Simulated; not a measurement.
**Gradients around a point defect in BN with an N vacancy**

Defect: an N vacancy, cell charge +1, 35 atoms; a supercell of BN (space group P6_3/mmc) built from an entry of the Crystallography Open Database (COD), with the ions relaxed around the defect (PBE).

```
B N
1.0
     7.49472    0.00000    0.00000
    -3.74736    6.49062    0.00000
     0.00000    0.00000    6.63570
B N
18 17
Direct
  0.11111 0.22222 0.25000
  0.11107 0.55565 0.25000
  0.11107 0.88875 0.25000
  0.44459 0.22227 0.25000
  0.44459 0.55565 0.25000
  0.44444 0.88889 0.25000
  0.77768 0.22227 0.25000
  0.77778 0.55556 0.25000
  0.77768 0.88875 0.25000
  0.22151 0.11183 0.75000
  0.22151 0.44302 0.75000
  0.22308 0.77821 0.75000
  0.55512 0.11025 0.75000
  0.55625 0.44479 0.75000
  0.55512 0.77821 0.75000
  0.89032 0.11183 0.75000
  0.88854 0.44479 0.75000
  0.88854 0.77708 0.75000
  0.11078 0.55170 0.75000
  0.11078 0.89242 0.75000
  0.44091 0.22255 0.75000
  0.44091 0.55170 0.75000
  0.44444 0.88889 0.75000
  0.78164 0.22255 0.75000
  0.77778 0.55556 0.75000
  0.78164 0.89242 0.75000
  0.22222 0.11111 0.25000
  0.22222 0.44444 0.25000
  0.22221 0.77777 0.25000
  0.55556 0.11112 0.25000
  0.55554 0.44444 0.25000
  0.55556 0.77777 0.25000
  0.88889 0.11111 0.25000
  0.88890 0.44444 0.25000
  0.88890 0.77779 0.25000
```

Atom numbers follow the list; atoms alike are taken as one site, whose name carries the number of the first.

The vacancy sits at fractional position (0.1111, 0.2222, 0.7500).

All values are calculated (DFT, r2SCAN, plane waves and PAW, scalar-relativistic, collinear spin, 500 eV cutoff, Γ-centred 3×3×3 k-points, Fermi–Dirac smearing 0.01 eV, cell charge +1), not measured. Start moments as typed (μB): 0 0 0 0 0 0 0 0 0 0.5 0.5 0 0 0 0 0.5 0 0 0 0 0 0 0 0 0 0 0 0 0 0 0 0 0 0 0 by atom.

C_Q = eQV_zz/h, which is 24.18 MHz for Q = 1 b and V_zz = 10²¹ V/m²; η = (V_xx − V_yy)/V_zz.

Moments used: Q(11B) = 40.59 mb; Q(14N) = 20.44 mb.

The last gradient column comes from a run on the pure host: its own cell of 4 atoms at the same lattice, r2SCAN, 15×15×5 k-points, ions relaxed with PBE. Small differences can come from the two k-meshes.

(1) What gradients do the nuclei at and around the defect feel?

Answers

(1) The start moments die out, and the cell ends without spin.

```json
{"site": "B10", "atoms alike": "3", "distance (Å)": "1.43", "to the next image (Å)": "6.29", "V_zz (10²¹ V/m²)": "-2.87", "η": "0.63", "C_Q (MHz)": "-2.82", "V_zz (η) in the pure host": "2.96 (0.00)"}
{"site": "N19", "atoms alike": "6", "distance (Å)": "2.47", "to the next image (Å)": "5.02", "V_zz (10²¹ V/m²)": "1.62", "η": "0.26", "C_Q (MHz)": "0.800", "V_zz (η) in the pure host": "-0.32 (0.00)"}
{"site": "B14", "atoms alike": "3", "distance (Å)": "2.89", "to the next image (Å)": "5.20", "V_zz (10²¹ V/m²)": "3.05", "η": "0.10", "C_Q (MHz)": "3.00", "V_zz (η) in the pure host": "2.96 (0.00)"}
{"site": "B1", "atoms alike": "1", "distance (Å)": "3.32", "to the next image (Å)": "3.32", "V_zz (10²¹ V/m²)": "2.97", "η": "0.00", "C_Q (MHz)": "2.91", "V_zz (η) in the pure host": "2.96 (0.00)"}
{"site": "N27", "atoms alike": "3", "distance (Å)": "3.62", "to the next image (Å)": "3.62", "V_zz (10²¹ V/m²)": "0.17", "η": "0.35", "C_Q (MHz)": "0.083", "V_zz (η) in the pure host": "-0.32 (0.00)"}
{"site": "B12", "atoms alike": "3", "distance (Å)": "3.82", "to the next image (Å)": "3.82", "V_zz (10²¹ V/m²)": "2.85", "η": "0.14", "C_Q (MHz)": "2.79", "V_zz (η) in the pure host": "2.96 (0.00)"}
{"site": "B2", "atoms alike": "6", "distance (Å)": "4.15", "to the next image (Å)": "4.15", "V_zz (10²¹ V/m²)": "2.98", "η": "0.01", "C_Q (MHz)": "2.92", "V_zz (η) in the pure host": "2.96 (0.00)"}
{"site": "N25", "atoms alike": "1", "distance (Å)": "4.33", "to the next image (Å)": "4.33", "V_zz (10²¹ V/m²)": "-0.48", "η": "0.00", "C_Q (MHz)": "-0.238", "V_zz (η) in the pure host": "-0.32 (0.00)"}
{"site": "N23", "atoms alike": "1", "distance (Å)": "4.33", "to the next image (Å)": "4.33", "V_zz (10²¹ V/m²)": "-0.15", "η": "0.00", "C_Q (MHz)": "-0.075", "V_zz (η) in the pure host": "-0.32 (0.00)"}
{"site": "N31", "atoms alike": "3", "distance (Å)": "4.40", "to the next image (Å)": "4.40", "V_zz (10²¹ V/m²)": "0.10", "η": "0.08", "C_Q (MHz)": "0.050", "V_zz (η) in the pure host": "-0.32 (0.00)"}
{"site": "N29", "atoms alike": "3", "distance (Å)": "5.06", "to the next image (Å)": "5.06", "V_zz (10²¹ V/m²)": "0.038", "η": "0.05", "C_Q (MHz)": "0.019", "V_zz (η) in the pure host": "-0.32 (0.00)"}
{"site": "B8", "atoms alike": "1", "distance (Å)": "5.45", "to the next image (Å)": "5.45", "V_zz (10²¹ V/m²)": "2.98", "η": "0.00", "C_Q (MHz)": "2.92", "V_zz (η) in the pure host": "2.96 (0.00)"}
{"site": "B6", "atoms alike": "1", "distance (Å)": "5.45", "to the next image (Å)": "5.45", "V_zz (10²¹ V/m²)": "2.99", "η": "0.00", "C_Q (MHz)": "2.93", "V_zz (η) in the pure host": "2.96 (0.00)"}
```

Against the pure host, among the host's own atoms, the gradient tensor moves most on B10 at 1.43 Å, by 2.02 along its most changed direction (V_zz from 2.96 to -2.87, now along another axis); on B6, the farthest listed (5.45 Å), it moves by 0.03. On B10 and N19 the largest value lies along another axis than in the host, so the two V_zz can't be compared directly. On N27 and N31 the defect's part outweighs the host's, and V_zz turns sign along the same axis.

The defect repeats with the cell of 35 atoms, so it feels its images. B1, N27, B12, B2, N25, N23 and N31 and others lie about as near to a second image as to the first, so V_zz and η there (zeros too) aren't those beside a lone defect. A uniform background compensates the cell's charge. The program didn't check the stability of this electronic state in full, so a lower one may lie near.  At these positions the forces reach 0.3 eV/Å with r2SCAN.

Of two timed runs behind this (inputs of 4 to 35 atoms), the shorter took 7 s of wall time and the longer 2.8 min, on one thread of Arm Neoverse V2. Launch command: `dft run input.yaml --threads 1 --pin off --max-ram 3072MiB --backend cpu --events-out ev --progress --plain --runs-dir out`. The machines were shared, so the times are rough. The program was a development build.
